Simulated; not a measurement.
All numbers below come from DFT PBE, scalar-relativistic, plane waves, PAW. All cells share a 420 eV cutoff and Γ-centred k meshes spaced at most about 0.3 Å⁻¹ (2π included). No spin polarisation.

All energies are static (0 K, no zero-point motion).

Two forms of Sn3GeO4 were relaxed alike.

A.

```cif
data_structure
_symmetry_space_group_name_H-M 'Cm'
_symmetry_Int_Tables_number 8
_cell_length_a 7.9330
_cell_length_b 7.4263
_cell_length_c 6.4359
_cell_angle_alpha 90.000
_cell_angle_beta 127.382
_cell_angle_gamma 90.000
_cell_volume 301.28
loop_
_atom_site_label
_atom_site_type_symbol
_atom_site_symmetry_multiplicity
_atom_site_Wyckoff_symbol
_atom_site_fract_x
_atom_site_fract_y
_atom_site_fract_z
_atom_site_occupancy
Sn1 Sn 2 a 0.62900 0.00000 0.25916 1
Sn2 Sn 4 b 0.11138 0.74631 0.72719 1
Ge1 Ge 2 a 0.60693 0.50000 0.28893 1
O1 O 4 b 0.75414 0.28735 0.49956 1
O2 O 2 a 0.56208 0.00000 0.52799 1
O3 O 2 a 0.97159 0.00000 0.47060 1
```

B.

```cif
data_structure
_symmetry_space_group_name_H-M 'P4mm'
_symmetry_Int_Tables_number 99
_cell_length_a 3.8106
_cell_length_b 3.8106
_cell_length_c 9.8979
_cell_angle_alpha 90.000
_cell_angle_beta 90.000
_cell_angle_gamma 90.000
_cell_volume 143.72
loop_
_atom_site_label
_atom_site_type_symbol
_atom_site_symmetry_multiplicity
_atom_site_Wyckoff_symbol
_atom_site_fract_x
_atom_site_fract_y
_atom_site_fract_z
_atom_site_occupancy
Sn1 Sn 1 b 0.50000 0.50000 0.12430 1
Sn2 Sn 1 b 0.50000 0.50000 0.60922 1
Sn3 Sn 1 a 0.00000 0.00000 0.88575 1
Ge1 Ge 1 a 0.00000 0.00000 0.39181 1
O1 O 2 c 0.00000 0.50000 0.00451 1
O2 O 2 c 0.00000 0.50000 0.48994 1
```

**Question.** Which form is favoured at zero pressure, and by what margin per atom?

**Answer.** A is lower, by 15 meV/atom. A has space group Cm (No. 8), 18.8 Å³/atom and a gap of 0.52 eV on its mesh; B has space group P4mm (No. 99), 18.0 Å³/atom and a gap of 0.80 eV. Counting O atoms around Ge and Sn (those within 1.25 times the shortest such distance or 1.15 times the sum of covalent radii, 1.27 where that leaves under three; a plus sign parts nearer from farther groups; a slash parts the counts of unlike sites), A has Sn 2+2/4, Ge 3 and B has Sn 4, Ge 4. In A, Sn on a site of symmetry m has 2 O at 2.10–2.18 Å and 2 O at 2.46 Å; Ge has 3 O at 1.94–2.01 Å; O on a site of symmetry 1 has 1 Ge at 1.94 Å and 3 Sn at 2.28–2.46 Å; 3 more sites not described. In B, Sn on its first site has 4 O at 2.24 Å; Ge has 4 O at 2.14 Å; O on its first site is surrounded by 4 Sn at 2.24 Å and 4 O at 2.69 Å; 3 more sites not described. Origin: A, invented, then shaken at random and relaxed again; B, invented. The lowest form computed isn't among them: it has space group P1 (No. 1), 20.7 Å³/atom and lies 26 meV/atom below the best shown. Checks on B: imaginary modes on a 2×2×1 q mesh (to 145i cm⁻¹).

No dispersion correction is applied, so the spacing and binding between layers, chains or molecules are poorly described (Cm, P4mm), and this can change margins and order among such cells. Kohn–Sham gaps at this level usually fall short of measured ones. Cells relaxed within their symmetry can be saddle points. Some candidate types were left out of the draw beforehand, so a known form may be missing.
